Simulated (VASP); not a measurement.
# VN in VASP: relaxation of the atoms with PBE

Aim: the relaxation of the atoms of VN with PBE.

All numbers are computed with VASP 6.6.1; they aren't measurements. Logs are shortened: lines on timing, memory, paths and dates and some standing lists are left out, and cuts for length are marked.

### Step 1. The slab as given

The cell holds a slab with vacuum, 6 atoms: a = 2.912 Å, b = 2.912 Å, c = 21.989 Å, α = 90.00°, β = 90.00°, γ = 90.00°.

The cell was built by a generator and needn't be a form met in nature.

### Step 2. Relaxation of the atoms, PBE

File INCAR:

```
ALGO = Normal
DIPOL = 0.5 0.5 0.500
EDIFF = 1E-6
EDIFFG = -0.02
ENCUT = 520
GGA = PE
IBRION = 2
IDIPOL = 3
ISIF = 2
ISMEAR = 1
KPAR = 2
LASPH = T
LCHARG = F
LDIPOL = T
LREAL = F
LWAVE = F
NELM = 120
NSW = 90
PREC = Accurate
SIGMA = 0.1
```

File KPOINTS:

```
k-points
0
Gamma
  11 11 1
```

File POSCAR:

```
VN
1.0
    2.9124880100      0.0000000000      0.0000000000
    0.0000000000      2.9124880100      0.0000000000
    0.0000000000      0.0000000000     21.9889459200
V N
3 3
Selective dynamics
Direct
    0.0000000000      0.0000000000      0.4063420300  F F F
    0.5000000000      0.5000000000      0.5000000000  T T T
    0.0000000000      0.0000000000      0.5936579700  T T T
    0.5000000000      0.5000000000      0.4063420300  F F F
    0.0000000000      0.0000000000      0.5000000000  T T T
    0.5000000000      0.5000000000      0.5936579700  T T T
```

Potentials or basis: VASP PAW PBE potentials, release 64 (V_sv, N).

Launch:

```console
$ cat potpaw_PBE.64/V_sv/POTCAR potpaw_PBE.64/N/POTCAR > POTCAR
$ mpirun -np 2 vasp_std > vasp.out
```

OUTCAR:

```text
EDIFF = 1E-6
   EDIFFG = -0.02
   ENCUT = 520
   GGA = PE
   IBRION = 2
   ISIF = 2
   ISMEAR = 1
   LASPH = T
   LREAL = F
   NELM = 120
   NSW = 90
   PREC = Accurate

 ion  position               nearest neighbor table
   1  0.000  0.000  0.406-   4 2.06   4 2.06   4 2.06   4 2.06   5 2.06   2 2.91   2 2.91   2 2.91
                             2 2.91
   2  0.500  0.500  0.500-   5 2.06   5 2.06   5 2.06   5 2.06   6 2.06   4 2.06   3 2.91   3 2.91
                             1 2.91   3 2.91   1 2.91   1 2.91   3 2.91   1 2.91
   3  0.000  0.000  0.594-   6 2.06   6 2.06   6 2.06   6 2.06   5 2.06   2 2.91   2 2.91   2 2.91
                             2 2.91
   4  0.500  0.500  0.406-   1 2.06   1 2.06   1 2.06   1 2.06   2 2.06
   5  0.000  0.000  0.500-   2 2.06   2 2.06   2 2.06   2 2.06   3 2.06   1 2.06
   6  0.500  0.500  0.594-   3 2.06   3 2.06   3 2.06   3 2.06   2 2.06

  LATTYP: Found a simple tetragonal cell.
 ALAT       =     2.9124880100
 C/A-ratio  =     7.5498837573

  Lattice vectors:

 A1 = (   2.9124880100,   0.0000000000,   0.0000000000)
 A2 = (   0.0000000000,   2.9124880100,   0.0000000000)
 A3 = (   0.0000000000,   0.0000000000,  21.9889459200)

Analysis of symmetry for initial positions (statically):
=====================================================================
 Subroutine PRICEL returns:
 Original cell was already a primitive cell.

 Routine SETGRP: Setting up the symmetry group for a
 simple tetragonal supercell.

 Subroutine GETGRP returns: Found 16 space group operations
 (whereof 16 operations were pure point group operations)
 out of a pool of 16 trial point group operations.

The static configuration has the point symmetry D_4h.

Analysis of symmetry for dynamics (positions and initial velocities):
=====================================================================
 Subroutine PRICEL returns:
 Original cell was already a primitive cell.

 Routine SETGRP: Setting up the symmetry group for a
 simple tetragonal supercell.

 Subroutine GETGRP returns: Found 16 space group operations
 (whereof 16 operations were pure point group operations)
 out of a pool of 16 trial point group operations.

The dynamic configuration has the point symmetry D_4h.

Analysis of constrained symmetry for selective dynamics:
=====================================================================
 Subroutine PRICEL returns:
 Original cell was already a primitive cell.

 Routine SETGRP: Setting up the symmetry group for a
 simple tetragonal supercell.

 Subroutine GETGRP returns: Found  8 space group operations
 (whereof  8 operations were pure point group operations)
 out of a pool of 16 trial point group operations.

The constrained configuration has the point symmetry C_4v.

 Subroutine INISYM returns: Found  8 space group operations
 (whereof  8 operations are pure point group operations),
 and found     1 'primitive' translations

----------------------------------------------------------------------------------------

                                     Primitive cell

  volume of cell :     186.5231

  direct lattice vectors                    reciprocal lattice vectors
     2.912488010  0.000000000  0.000000000     0.343349053  0.000000000  0.000000000
     0.000000000  2.912488010  0.000000000     0.000000000  0.343349053  0.000000000
     0.000000000  0.000000000 21.988945920     0.000000000  0.000000000  0.045477396

  length of vectors
     2.912488010  2.912488010 21.988945920     0.343349053  0.343349053  0.045477396

  position of ions in fractional coordinates (direct lattice)
     0.000000000  0.000000000  0.406342030
     0.500000000  0.500000000  0.500000000
     0.000000000  0.000000000  0.593657970
[... 79 lines left out ...]
   NELM   =    120;   NELMIN=  2; NELMDL= -5     # of ELM steps
   EDIFF  = 0.1E-05   stopping-criterion for ELM
   LREAL  =      F    real-space projection
   EDIFFG = -.2E-01   stopping-criterion for IOM
   NSW    =     90    number of steps for IOM
   IBRION =      2    ionic relax: 0-MD 1-quasi-New 2-CG
   NFREE  =      1    steps in history (QN), initial steepest desc. (CG)
   ISIF   =      2    stress and relaxation
   ISYM   =      2    0-nonsym 1-usesym 2-fastsym
   POTIM  = 0.5000    time-step for ionic-motion
   TEBEG  =    0.0;   TEEND  =   0.0 temperature during run
   PSTRESS=    0.0 pullay stress
   NELECT =      54.0000    total number of electrons
   NUPDOWN=      -1.0000    fix difference up-down
   EMIN   =  10.00;   EMAX   =-10.00  energy-range for DOS
   EFERMI =   0.00;   METHOD = LEGACY
   ISMEAR =     1;   SIGMA  =   0.10  broadening in eV -4-tet -1-fermi 0-gaus
   EFERMI_NEDOS =   21; number of points for ismear=-14 and -15
   IALGO  =     38    algorithm
   IMIX   =      4    mixing-type and parameters
     AMIX     =   0.40;   BMIX     =  1.00
     AMIX_MAG =   1.60;   BMIX_MAG =  1.00
  volume/ion in A,a.u.               =      31.09       209.79
  Fermi-wavevector in a.u.,A,eV,Ry     =   1.083000  2.046574 15.958128  1.172889
  Thomas-Fermi vector in A             =   2.219055
   LORBIT       =      0    0 simple, 1 ext, 2 COOP (PROOUT), +10 PAW based schemes
   GGA     = PE    functional components
   LHFCALC =     F    Hartree Fock is set to
   AEXX    =    0.0000 exact exchange contribution
   IVDW    =     0    specifies the selected vdW correction
   LEPSILON=     F    determine dielectric tensor
   LRPA    =     F    only Hartree local field effects (RPA)
 conjugate gradient relaxation of ions
 non-spin polarized calculation
 Methfessel and Paxton  Order N= 1 SIGMA  =   0.10
  energy-cutoff  :      520.00
  volume of cell :      186.52
 maximum number of plane-waves:      5081
 NGX is ok and might be reduce to    24
   NGX = 11   NGY = 11   NGZ = 81

--------------------------------------- Ionic step        1  -------------------------------------------

 number of electron      54.0000005 magnetization

 Free energy of the ion-electron system (eV)
  ---------------------------------------------------
  ext. energy  EPLUGINS =         0.00000000
  ---------------------------------------------------
  free energy    TOTEN  =       -56.43548535 eV

  energy without entropy =      -56.43090640  energy(sigma->0) =      -56.43395903

------------------------ aborting loop because EDIFF is reached ----------------------------------------

  FORCE on cell =-STRESS in cart. coord.  units (eV):
  Direction    XX          YY          ZZ          XY          YZ          ZX
  --------------------------------------------------------------------------------------
  -------------------------------------------------------------------------------------
  Total       -6.7008489     -6.7008489     -1.8278417      0.0000000      0.0000000      0.0000000
  in kB      -57.5582662    -57.5582662    -15.7006073      0.0000000      0.0000000      0.0000000
  external PRESSURE =     -43.6057132 kB  Pullay stress =       0.0000000 kB
[... 21 lines left out ...]
  FREE ENERGIE OF THE ION-ELECTRON SYSTEM (eV)
  ---------------------------------------------------
  free  energy   TOTEN  =       -56.4354853498 eV

  energy  without entropy=      -56.4309063972  energy(sigma->0) =      -56.43395903

 dipolmoment           0.000000      0.000000     -0.001629 electrons x Angstroem

--------------------------------------- Ionic step        2  -------------------------------------------

 number of electron      54.0000014 magnetization

------------------------ aborting loop because EDIFF is reached ----------------------------------------

 vacuum level on the upper side and lower side of the slab       (xc-potential included)        -0.018        -0.205

  FORCE on cell =-STRESS in cart. coord.  units (eV):
  Direction    XX          YY          ZZ          XY          YZ          ZX
  --------------------------------------------------------------------------------------
  -------------------------------------------------------------------------------------
  Total       -6.5880689     -6.5880689     -1.5422368      0.0000000      0.0000000      0.0000000
  in kB      -56.5895201    -56.5895201    -13.2473479      0.0000000      0.0000000      0.0000000
  external PRESSURE =     -42.1421294 kB  Pullay stress =       0.0000000 kB
[... 61 lines left out ...]
  FREE ENERGIE OF THE ION-ELECTRON SYSTEM (eV)
  ---------------------------------------------------
  free  energy   TOTEN  =       -56.6661206858 eV

  energy  without entropy=      -56.6645638345  energy(sigma->0) =      -56.66560174

[... ionic steps 4 to 11 ...]

--------------------------------------- Ionic step       12  -------------------------------------------

 number of electron      54.0000010 magnetization

------------------------ aborting loop because EDIFF is reached ----------------------------------------
[... 75 lines left out ...]
--------------------------------------- Ionic step       14  -------------------------------------------

 number of electron      54.0000008 magnetization

 dipolmoment           0.000000      0.000000      0.020316 electrons x Angstroem

 Free energy of the ion-electron system (eV)
  ---------------------------------------------------
  ext. energy  EPLUGINS =         0.00000000
  ---------------------------------------------------
  free energy    TOTEN  =       -56.68510717 eV

  energy without entropy =      -56.68241696  energy(sigma->0) =      -56.68421043

 E-fermi :   0.7297     XC(G=0):  -4.6845

 val. band max:        0.7215433303   @ k =   0.3636   0.1818   0.0000
 cond. band min:       0.7324240073   @ k =   0.1818   0.0909   0.0000
 fundamental gap:      0.0108806770
 Fermi energy:         0.7297439407

 k-point     1 :       0.0000    0.0000    0.0000
  band No.  band energies     occupation
      1     -64.5733      2.00000
      2     -64.5345      2.00000
      3     -64.4100      2.00000
      4     -38.5064      2.00000
      5     -38.4080      2.00000
      6     -38.3596      2.00000
[... 724 lines left out ...]
     31       2.0645     -0.00000
     32       2.1067     -0.00000

------------------------ aborting loop because EDIFF is reached ----------------------------------------

 vacuum level on the upper side and lower side of the slab       (xc-potential included)         0.204        -0.314

  FORCE on cell =-STRESS in cart. coord.  units (eV):
  Direction    XX          YY          ZZ          XY          YZ          ZX
  --------------------------------------------------------------------------------------
  -------------------------------------------------------------------------------------
  Total       -6.3063638     -6.3063638     -0.1039504      0.0000000      0.0000000      0.0000000
  in kB      -54.1697583    -54.1697583     -0.8929028      0.0000000      0.0000000      0.0000000
  external PRESSURE =     -36.4108065 kB  Pullay stress =       0.0000000 kB
[... 21 lines left out ...]
  FREE ENERGIE OF THE ION-ELECTRON SYSTEM (eV)
  ---------------------------------------------------
  free  energy   TOTEN  =       -56.6851071711 eV

  energy  without entropy=      -56.6824169574  energy(sigma->0) =      -56.68421043

 reached required accuracy - stopping structural energy minimisation

 vacuum level on the upper side and lower side of the slab         4.580         4.060
```

Run time: 14 min. Hardware: 2 MPI ranks of Intel Xeon Platinum 8488C (Sapphire Rapids), shared host; peak memory 0.35 GiB.

Results:

```yaml
Free_energy: -56.6851 eV
Energy_gained_by_relaxing: 41.6 meV/atom
Ionic_steps: 14
Band_gap_on_the_k_mesh: none (metal or under the smearing width)
```

The path:
```
step  energy change (eV)  largest force (eV/Å)  pressure (GPa)
   1              0.0000                1.8507           -4.36
   2             -0.1984                1.8059           -4.21
   3             -0.2306                1.7164           -4.05
   4             -0.2306                1.7199           -4.06
   5             -0.2434                1.5809           -4.14
   6             -0.2449                1.5030           -4.17
   7             -0.2467                1.4719           -4.06
   8             -0.2473                1.4457           -3.96
   9             -0.2485                1.4376           -3.87
  10             -0.2487                1.4322           -3.81
  11             -0.2493                1.4382           -3.73
  12             -0.2495                1.4445           -3.66
  13             -0.2496                1.4255           -3.64
  14             -0.2496                1.4288           -3.64
```

Final structure:
```
V N
1.0
     2.91249    0.00000    0.00000
     0.00000    2.91249    0.00000
     0.00000    0.00000   21.98895
V N
3 3
Direct
  0.00000 0.00000 0.40634
  0.50000 0.50000 0.49944
  0.00000 0.00000 0.58571
  0.50000 0.50000 0.40634
  0.00000 0.00000 0.49708
  0.50000 0.50000 0.59707
```

Caveat: the run has no spin polarisation. With open d or f shells a metallic result of PBE can be an artefact of self-interaction; +U or a hybrid may open a gap.
